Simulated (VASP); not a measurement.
# CsBr (Fm-3m) in VASP: notebook

The runs below take CsBr through single point, with PBE, PBEsol.

Everything below comes from runs of VASP 6.6.1. Logs are shortened: lines on timing, memory, paths and dates and some standing lists are left out, and cuts for length are marked.

## 1. Starting point

Symmetry: Fm-3m, No. 225, cubic system. The conventional cell has a = 6.626 Å, b = 6.626 Å, c = 6.626 Å, α = 90.00°, β = 90.00°, γ = 90.00°. Cs (site symmetry m-3m) is surrounded by 6 Br at 3.31 Å. Br (site symmetry m-3m) has 6 Cs at 3.31 Å as nearest neighbours.

The cell was built by a generator and needn't be a form met in nature.

## 2. Single point, PBE

The input, INCAR:

```
SYSTEM = CsBr
  ALGO = Normal
  EDIFF = 1E-6
  ENCUT = 520
  GGA = PE
  ISIF = 2
  ISMEAR = -1
  LASPH = .TRUE.
  LCHARG = .FALSE.
  LREAL = .FALSE.
  LWAVE = .FALSE.
  NBANDS = 15
  NELM = 100
  PREC = Accurate
  SIGMA = 0.1
```

The input, KPOINTS:

```
k-points
0
G
  5 5 5
  0 0 0
```

The input, POSCAR:

```
CsBr
1.0
    0.0000000000      3.3131840000      3.3131840000
    3.3131840000      0.0000000000      3.3131840000
    3.3131840000      3.3131840000      0.0000000000
Cs Br
1 1
Direct
    0.0000000000      0.0000000000      0.0000000000
    0.5000000000      0.5000000000      0.5000000000
```

Potentials or basis: VASP PAW PBE potentials, release 64 (Cs_sv, Br).

Command:

```
> cat potpaw_PBE.64/Cs_sv/POTCAR potpaw_PBE.64/Br/POTCAR > POTCAR
> mpirun -np 1 vasp_std > vasp.out
```

OUTCAR:

```text
SYSTEM = CsBr
   EDIFF = 1E-6
   ENCUT = 520
   GGA = PE
   ISIF = 2
   ISMEAR = -1
   LASPH = .TRUE.
   LREAL = .FALSE.
   NELM = 100
   PREC = Accurate

 ion  position               nearest neighbor table
   1  0.000  0.000  0.000-
   2  0.500  0.500  0.500-

  LATTYP: Found a face centered cubic cell.
 ALAT       =     6.6263680000

  Lattice vectors:

 A1 = (   0.0000000000,   3.3131840000,   3.3131840000)
 A2 = (   3.3131840000,   0.0000000000,   3.3131840000)
 A3 = (   3.3131840000,   3.3131840000,   0.0000000000)

Analysis of symmetry for initial positions (statically):
=====================================================================
 Subroutine PRICEL returns:
 Original cell was already a primitive cell.

 Routine SETGRP: Setting up the symmetry group for a
 face centered cubic supercell.

 Subroutine GETGRP returns: Found 48 space group operations
 (whereof 48 operations were pure point group operations)
 out of a pool of 48 trial point group operations.

The static configuration has the point symmetry O_h .

Analysis of symmetry for dynamics (positions and initial velocities):
=====================================================================
 Subroutine PRICEL returns:
 Original cell was already a primitive cell.

 Routine SETGRP: Setting up the symmetry group for a
 face centered cubic supercell.

 Subroutine GETGRP returns: Found 48 space group operations
 (whereof 48 operations were pure point group operations)
 out of a pool of 48 trial point group operations.

The dynamic configuration has the point symmetry O_h .

 Subroutine INISYM returns: Found 48 space group operations
 (whereof 48 operations are pure point group operations),
 and found     1 'primitive' translations

----------------------------------------------------------------------------------------

                                     Primitive cell

  volume of cell :      72.7389

  direct lattice vectors                    reciprocal lattice vectors
     0.000000000  3.313184000  3.313184000    -0.150912234  0.150912234  0.150912234
     3.313184000  0.000000000  3.313184000     0.150912234 -0.150912234  0.150912234
     3.313184000  3.313184000  0.000000000     0.150912234  0.150912234 -0.150912234

  length of vectors
     4.685549747  4.685549747  4.685549747     0.261387657  0.261387657  0.261387657

  position of ions in fractional coordinates (direct lattice)
     0.000000000  0.000000000  0.000000000
     0.500000000  0.500000000  0.500000000

  ion indices of the primitive-cell ions
   primitive index   ion index
                 1           1
                 2           2

----------------------------------------------------------------------------------------

 KPOINTS: k-points

Automatic generation of k-mesh.
 Grid dimensions read from file:
 generate k-points for:    5    5    5

 Generating k-lattice:

  Cartesian coordinates                     Fractional coordinates (reciprocal lattice)
    -0.030182447  0.030182447  0.030182447     0.200000000  0.000000000  0.000000000
     0.030182447 -0.030182447  0.030182447     0.000000000  0.200000000  0.000000000
     0.030182447  0.030182447 -0.030182447     0.000000000  0.000000000  0.200000000

  Length of vectors
     0.052277531  0.052277531  0.052277531

  Shift w.r.t. Gamma in fractional coordinates (k-lattice)
     0.000000000  0.000000000  0.000000000

 Subroutine IBZKPT returns following result:
 ===========================================

 Found     10 irreducible k-points:

 Following reciprocal coordinates:
            Coordinates               Weight
  0.000000  0.000000  0.000000      1.000000
  0.200000  0.000000  0.000000      8.000000
  0.400000  0.000000  0.000000      8.000000
  0.200000  0.200000  0.000000      6.000000
  0.400000  0.200000  0.000000     24.000000
 -0.400000  0.200000  0.000000     24.000000
 -0.200000  0.200000  0.000000     12.000000
  0.400000  0.400000  0.000000      6.000000
 -0.400000  0.400000  0.000000     12.000000
 -0.400000  0.400000  0.200000     24.000000
   k-points           NKPTS =     10   k-points in BZ     NKDIM =     10   number of bands    NBANDS=     15
   number of dos      NEDOS =    301   number of ions     NIONS =      2
   total plane-waves  NPLWV =  46656
   dimension x,y,z NGX =    36 NGY =   36 NGZ =   36
   dimension x,y,z NGXF=    72 NGYF=   72 NGZF=   72
   ions per type =               1   1
   NGX,Y,Z   is equivalent  to a cutoff of  12.77, 12.77, 12.77 a.u.
   NGXF,Y,Z  is equivalent  to a cutoff of  25.55, 25.55, 25.55 a.u.
 SYSTEM =  CsBr
   PREC   = accura    normal or accurate (medium, high low for compatibility)
   ISTART =      0    job   : 0-new  1-cont  2-samecut
   ICHARG =      2    charge: 1-file 2-atom 10-const
   ISPIN  =      1    spin polarized calculation?
   LNONCOLLINEAR =      F non collinear calculations
   LSORBIT =      F    spin-orbit coupling
   LASPH  =      T    aspherical Exc in radial PAW
   ENCUT  =  520.0 eV  38.22 Ry    6.18 a.u.   8.71  8.71  8.71*2*pi/ulx,y,z
   NELM   =    100;   NELMIN=  2; NELMDL= -5     # of ELM steps
   EDIFF  = 0.1E-05   stopping-criterion for ELM
   LREAL  =      F    real-space projection
   EDIFFG = 0.1E-04   stopping-criterion for IOM
   NSW    =      0    number of steps for IOM
   IBRION =     -1    ionic relax: 0-MD 1-quasi-New 2-CG
   NFREE  =      0    steps in history (QN), initial steepest desc. (CG)
   ISIF   =      2    stress and relaxation
   ISYM   =      2    0-nonsym 1-usesym 2-fastsym
   POTIM  = 0.5000    time-step for ionic-motion
   TEBEG  =    0.0;   TEEND  =   0.0 temperature during run
   PSTRESS=    0.0 pullay stress
   NELECT =      16.0000    total number of electrons
   NUPDOWN=      -1.0000    fix difference up-down
   EMIN   =  10.00;   EMAX   =-10.00  energy-range for DOS
   EFERMI =   0.00;   METHOD = LEGACY
   ISMEAR =    -1;   SIGMA  =   0.10  broadening in eV -4-tet -1-fermi 0-gaus
   EFERMI_NEDOS =   21; number of points for ismear=-14 and -15
   IALGO  =     38    algorithm
   IMIX   =      4    mixing-type and parameters
     AMIX     =   0.40;   BMIX     =  1.00
     AMIX_MAG =   1.60;   BMIX_MAG =  1.00
  volume/ion in A,a.u.               =      36.37       245.43
  Fermi-wavevector in a.u.,A,eV,Ry     =   0.988233  1.867489 13.287505  0.976604
  Thomas-Fermi vector in A             =   2.119745
   LORBIT       =      0    0 simple, 1 ext, 2 COOP (PROOUT), +10 PAW based schemes
   GGA     = PE    functional components
   LHFCALC =     F    Hartree Fock is set to
   AEXX    =    0.0000 exact exchange contribution
   IVDW    =     0    specifies the selected vdW correction
   LEPSILON=     F    determine dielectric tensor
   LRPA    =     F    only Hartree local field effects (RPA)
 non-spin polarized calculation
  energy-cutoff  :      520.00
  volume of cell :       72.74
 maximum number of plane-waves:      1980
   NGX = 17   NGY = 17   NGZ = 17

 number of electron      15.9999997 magnetization

 Free energy of the ion-electron system (eV)
  ---------------------------------------------------
  ext. energy  EPLUGINS =         0.00000000
  ---------------------------------------------------
  free energy    TOTEN  =        -5.59738989 eV

  energy without entropy =       -5.59738989  energy(sigma->0) =       -5.59738989

 E-fermi :   2.3249     XC(G=0):  -8.2574

 val. band max:       -0.0259921430   @ k =  -0.4000   0.4000   0.0000
 cond. band min:       4.5391698115   @ k =   0.4000   0.4000   0.0000
 fundamental gap:      4.5651619544
 Fermi energy:         2.3248950564

 k-point     1 :       0.0000    0.0000    0.0000
  band No.  band energies     occupation
      1     -19.1311      2.00000
      2     -12.4939      2.00000
      3      -5.8668      2.00000
      4      -5.8668      2.00000
      5      -5.8668      2.00000
      6      -0.2079      2.00000
      7      -0.2079      2.00000
      8      -0.2079      2.00000
      9       4.9813      0.00000
     10       6.2156      0.00000
     11       6.2156      0.00000
     12       6.2156      0.00000
     13       7.2333      0.00000
     14       7.2333      0.00000
     15      10.2266      0.00000

 k-point     2 :       0.2000    0.0000    0.0000
  band No.  band energies     occupation
      1     -19.0981      2.00000
      2     -12.5657      2.00000
      3      -5.8693      2.00000
      4      -5.8627      2.00000
      5      -5.8627      2.00000
      6      -0.6935      2.00000
      7      -0.4946      2.00000
      8      -0.4946      2.00000
      9       6.0532      0.00000
     10       6.2178      0.00000
     11       6.7726      0.00000
     12       6.7726      0.00000
     13       8.1332      0.00000
     14       8.1332      0.00000
     15      11.7490      0.00000

 k-point     3 :       0.4000    0.0000    0.0000
  band No.  band energies     occupation
      1     -19.0434      2.00000
      2     -12.6826      2.00000
      3      -5.8735      2.00000
      4      -5.8539      2.00000
      5      -5.8539      2.00000
      6      -1.2991      2.00000
      7      -0.8982      2.00000
      8      -0.8982      2.00000
      9       6.8526      0.00000
     10       7.6265      0.00000
     11       8.2520      0.00000
     12       8.2520      0.00000
     13      10.0932      0.00000
     14      10.0932      0.00000
     15      11.7582      0.00000
[... 91 lines left out ...]
 k-point     9 :      -0.4000    0.4000    0.0000
  band No.  band energies     occupation
      1     -19.0137      2.00000
      2     -12.5913      2.00000
      3      -6.6039      2.00000
      4      -6.1279      2.00000
      5      -6.1171      2.00000
      6      -0.4610      2.00000
      7      -0.3580      2.00000
      8      -0.0260      2.00000
      9       5.0803      0.00000
     10       8.2915      0.00000
     11       8.3068      0.00000
     12       9.2409      0.00000
     13       9.5365      0.00000
     14       9.6786      0.00000
     15      11.8233      0.00000

 k-point    10 :      -0.4000    0.4000    0.2000
  band No.  band energies     occupation
      1     -19.0181      2.00000
      2     -12.6186      2.00000
      3      -6.3673      2.00000
      4      -6.3435      2.00000
      5      -5.8554      2.00000
      6      -0.9388      2.00000
      7      -0.3598      2.00000
      8      -0.1134      2.00000
      9       5.7810      0.00000
     10       7.1662      0.00000
     11       8.2024      0.00000
     12       9.6275      0.00000
     13       9.7186      0.00000
     14      10.6463      0.00000
     15      11.6030      0.00000

------------------------ aborting loop because EDIFF is reached ----------------------------------------

  FORCE on cell =-STRESS in cart. coord.  units (eV):
  Direction    XX          YY          ZZ          XY          YZ          ZX
  --------------------------------------------------------------------------------------
  -------------------------------------------------------------------------------------
  Total        3.6308410      3.6308410      3.6308410      0.0000000      0.0000000      0.0000000
  in kB       79.9744289     79.9744289     79.9744289      0.0000000      0.0000000      0.0000000
  external PRESSURE =      79.9744289 kB  Pullay stress =       0.0000000 kB

 VOLUME and BASIS-vectors are now :
 -----------------------------------------------------------------------------
  energy-cutoff  :      520.00
  volume of cell :       72.74
      direct lattice vectors                 reciprocal lattice vectors
     0.000000000  3.313184000  3.313184000    -0.150912234  0.150912234  0.150912234
     3.313184000  0.000000000  3.313184000     0.150912234 -0.150912234  0.150912234
     3.313184000  3.313184000  0.000000000     0.150912234  0.150912234 -0.150912234

 POSITION                                       TOTAL-FORCE (eV/Angst)
 -----------------------------------------------------------------------------------
      0.00000      0.00000      0.00000        -0.000000     -0.000000     -0.000000
      3.31318      3.31318      3.31318         0.000000      0.000000      0.000000
 -----------------------------------------------------------------------------------
    total drift:                                0.000000      0.000000      0.000000

  FREE ENERGIE OF THE ION-ELECTRON SYSTEM (eV)
  ---------------------------------------------------
  free  energy   TOTEN  =        -5.5973898864 eV

  energy  without entropy=       -5.5973898863  energy(sigma->0) =       -5.59738989
```

It took 8 s on 1 thread of AMD EPYC 9R45 (Zen 5), shared host; peak memory 0.17 GiB.

What came out:

```
Free energy            : -5.5974 eV
Pressure               : 8.0 GPa
Band gap on the k mesh : 4.57 eV, indirect (least direct gap 4.64 eV)
```

Caveat: spin-orbit coupling is left out, which moves the levels of the heavy elements; an odd mesh through Γ misses points on the zone boundary, where band edges often lie.

## 3. Single point, PBEsol

The input, INCAR:

```
SYSTEM = CsBr
  ALGO = Normal
  EDIFF = 1E-7
  ENCUT = 520
  GGA = PS
  ISIF = 2
  ISMEAR = -1
  LASPH = .True.
  LCHARG = .True.
  LELF = .True.
  LREAL = .False.
  LVHAR = .True.
  LWAVE = .False.
  NBANDS = 15
  NELM = 100
  PREC = Accurate
  SIGMA = 0.1
```

The input, KPOINTS:

```
k-points
0
Gamma
  5 5 5
  0 0 0
```

POSCAR is that of step 2.

Potentials or basis: VASP PAW PBE potentials, release 64 (Cs_sv, Br).

Command:

```
> cat potpaw_PBE.64/Cs_sv/POTCAR potpaw_PBE.64/Br/POTCAR > POTCAR
> mpirun -np 1 vasp_std > vasp.out
```

It took 8.8 s on 1 thread of AMD EPYC 9R45 (Zen 5), shared host; peak memory 0.17 GiB.

It converged, with:

```
Free energy            : -6.0539 eV
Pressure               : 6.1 GPa
Band gap on the k mesh : 4.42 eV, indirect (least direct gap 4.49 eV)
```

Levels at points of the mesh, in eV from the valence-band top:
```tsv
k point	band 5	band 6	band 7	band 8	band 9	band 10	band 11	band 12
(0.00, 0.00, 0.00)	-5.82	-0.18	-0.18	-0.18	4.79	6.13	6.13	6.13
```

Caveat: the PAW data sets were made with another functional, which shifts forces and pressure a little; spin-orbit coupling is left out, which moves the levels of the heavy elements; an odd mesh through Γ misses points on the zone boundary, where band edges often lie.

(Part 1 of 2 ends here.)
